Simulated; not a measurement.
# CaCu2Ge2: the cost of one run

Computed with an electronic-structure code (DFT PBE, scalar-relativistic, plane waves, PAW, unless a step's input says otherwise).

## 1. Starting point

Symmetry: I4/mmm, No. 139, tetragonal system. Conventional cell: a = 4.118 Å, b = 4.118 Å, c = 10.159 Å, α = 90.00°, β = 90.00°, γ = 90.00°. Ca (site symmetry 4/mmm) has 8 Ge at 3.17 Å and 8 Cu at 3.27 Å as nearest neighbours. Cu (site symmetry -4m2) has 4 Ge at 2.43 Å as nearest neighbours. Ge (site symmetry 4mm) has 4 Cu at 2.43 Å and 1 Ge at 2.49 Å as nearest neighbours.

Coordinates:

```cif
data_structure
_symmetry_space_group_name_H-M 'I4/mmm'
_symmetry_Int_Tables_number 139
_cell_length_a 4.1178
_cell_length_b 4.1178
_cell_length_c 10.1594
_cell_angle_alpha 90.000
_cell_angle_beta 90.000
_cell_angle_gamma 90.000
_cell_volume 172.27
loop_
_atom_site_label
_atom_site_type_symbol
_atom_site_symmetry_multiplicity
_atom_site_Wyckoff_symbol
_atom_site_fract_x
_atom_site_fract_y
_atom_site_fract_z
_atom_site_occupancy
Ca1 Ca 2 a 0.00000 0.00000 0.00000 1
Cu1 Cu 4 d 0.50000 0.00000 0.25000 1
Ge1 Ge 4 e 0.00000 0.00000 0.37740 1
```

(A quick probe on a coarse mesh, which set the mesh and smearing, is not shown.)

## 3. The relaxation

Input file input.yaml:

```yaml
crystal:
  lattice:
    - [-2.0589180514, 2.0589180514, 5.0797012364]
    - [2.0589180514, -2.0589180514, 5.0797012364]
    - [2.0589180514, 2.0589180514, -5.0797012364]
  atoms:
    - { symbol: Ca, position: [0.0, 0.0, 0.0] }
    - { symbol: Cu, position: [0.25, 0.75, 0.5] }
    - { symbol: Cu, position: [0.75, 0.25, 0.5] }
    - { symbol: Ge, position: [0.37740409, 0.37740409, 0.0] }
    - { symbol: Ge, position: [0.62259591, 0.62259591, 0.0] }
basis:
  ecutwfc: 420
kpoints:
  mp_grid: { grid: [12, 12, 12] }
hamiltonian:
  xc: pbe
scf:
  occupations: { method: gaussian, width: 0.1 }
output:
  forces: true
  stress: true
  eigenvalues: true
relax:
  adjacent_minimum: "off"
  f_tol: 0.01
  max_steps: 80
  cell: { stress_tol: 0.05 }
```

Run with:

```bash
dft run input.yaml --threads 1 --pin off --max-ram 2560MiB --backend cpu --events-out ev --progress --plain --runs-dir out
```

Q: Estimate wall time and peak memory on 1 thread of Intel Xeon at 2.70GHz, shared host.

About 4.2 min, with a peak of 0.75 GiB.
